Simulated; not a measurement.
BeZn3Te4 under compression: one row to predict

The structure comes from a proposed guess, relaxed at this level; another structure or a mixture of phases may lie lower.

Method: DFT PBE, scalar-relativistic, plane waves, PAW. The final run on the 8-atom cell used 420 eV, a Γ-centred 6×6×6 mesh, 0.02 eV smearing and no spin polarisation.

```yaml
crystal:
  lattice:
    - [-3.02540, 3.02540, 6.03826]
    - [3.02540, -3.02540, 6.03826]
    - [3.02540, 3.02540, -6.03826]
  atoms:
    - { symbol: Be, position: [0.00000, 0.00000, 0.00000] }
    - { symbol: Zn, position: [0.25000, 0.75000, 0.50000] }
    - { symbol: Zn, position: [0.75000, 0.25000, 0.50000] }
    - { symbol: Zn, position: [0.50000, 0.50000, 0.00000] }
    - { symbol: Te, position: [0.64564, 0.64564, 0.52951] }
    - { symbol: Te, position: [0.11613, 0.11613, 0.47049] }
    - { symbol: Te, position: [0.88387, 0.35436, 0.00000] }
    - { symbol: Te, position: [0.35436, 0.88387, 0.00000] }
```

The cell was set to several volumes, with shape and atoms relaxed at each where symmetry leaves them free. Pressure is positive in compression, and energies count from the lowest row.

```tsv
row	V (Å³/atom)	P (GPa)	ΔE (meV/atom)	gap on mesh (eV)
1	24.318	7.88	72.6	1.87
2	25.147	5.39	38.4	1.93
3	25.976	?	?	?
4	26.805	1.51	3.8	1.76
5	27.634	0.00	0.0	1.61
6	28.463	-1.28	3.4	1.46
7	29.292	-2.37	12.9	1.32
8	30.398	-3.56	33.6	1.15
```

Question: Find B = −V·ΔP/ΔV from rows 4 and 6 and from rows 1 and 2, and from the two its slope B′ and its value B0 at zero pressure.

Answer: Rows 4 and 6 give −(26.805 + 28.463)/2 × (-1.28 − (1.51))/(28.463 − 26.805) = 46.5 GPa at a mean pressure of 0.11 GPa. Rows 1 and 2 give −(24.318 + 25.147)/2 × (5.39 − (7.88))/(25.147 − 24.318) = 74.3 GPa at a mean pressure of 6.63 GPa. So B′ = (74.3 − 46.5)/(6.63 − (0.11)) = 4.26 and B0 = 46.5 − 4.26 × (0.11) = 46.0 GPa. A third-order Birch–Murnaghan fit to all the energies gives B0 = 46.3 GPa and B′ = 4.5.

Question: Estimate the pressure and energy of row 3.

Answer: From row 5, V0 = 27.634 × (1 + (0.00)/46.0) = 27.634 Å³/atom. Murnaghan's form P = (B0/B′)·[(V0/V)^B′ − 1] gives (46.0/4.26) × [(27.634/25.976)^4.26 − 1] = 3.26 GPa; the computed pressure is 3.29 GPa, so the estimate is off by -0.03 GPa. The work of compression from row 4, with the mean of the two pressures, gives ΔE = 3.8 + (3.26 + 1.51)/2 × (26.805 − 25.976)/160.2 × 1000 = 16.1 meV/atom (1 eV/Å³ = 160.2 GPa); the computed value is 16.1 meV/atom.

Question: Fit the gap against pressure through the other rows and estimate it at the computed pressure of row 3.

Answer: Over the 7 rows the mean pressure is 1.0814 GPa and the mean gap is 1.586 eV. The sums of products of deviations are S_xx = 105.2 and S_xy = 6.701, so the slope is 6.701/105.2 = 0.0637 (r = 0.92, rms misfit 0.11 eV). At 3.29 GPa the line gives 1.586 + (0.0637) × (3.29 − 1.0814) = 1.73 eV. The computed value is 1.89 eV, so the line is off by -0.16 eV, more than the largest miss among the fitted rows (0.15 eV). The rows follow a line poorly: the gap bends, or the lowest transition changes along the series.

These runs have no spin–orbit coupling, which can matter for Te. Kohn–Sham gaps at this level usually fall short of measured ones. The missing spin–orbit coupling can work the other way here. All volumes keep the k mesh of the relaxed cell. A later test with randomly moved atoms came back to the same energy, though modes that don't fit the test's cell weren't probed.

Wall time of the runs with 8 atoms in the input, where recorded: PBE cell relaxation (2 runs), 38 to 89 s each; PBE fixed-volume relaxation (7 runs), 49 s to 1.7 min each. They ran on one thread of Intel Xeon 6975P-C (Granite Rapids). Launch command: `dft run input.yaml --threads 1 --pin off --max-ram 2560MiB --backend cpu --events-out ev --progress --plain --runs-dir out`. Each time covers all that its run computed. The hosts were shared, so the times are rough. The program was a development build.
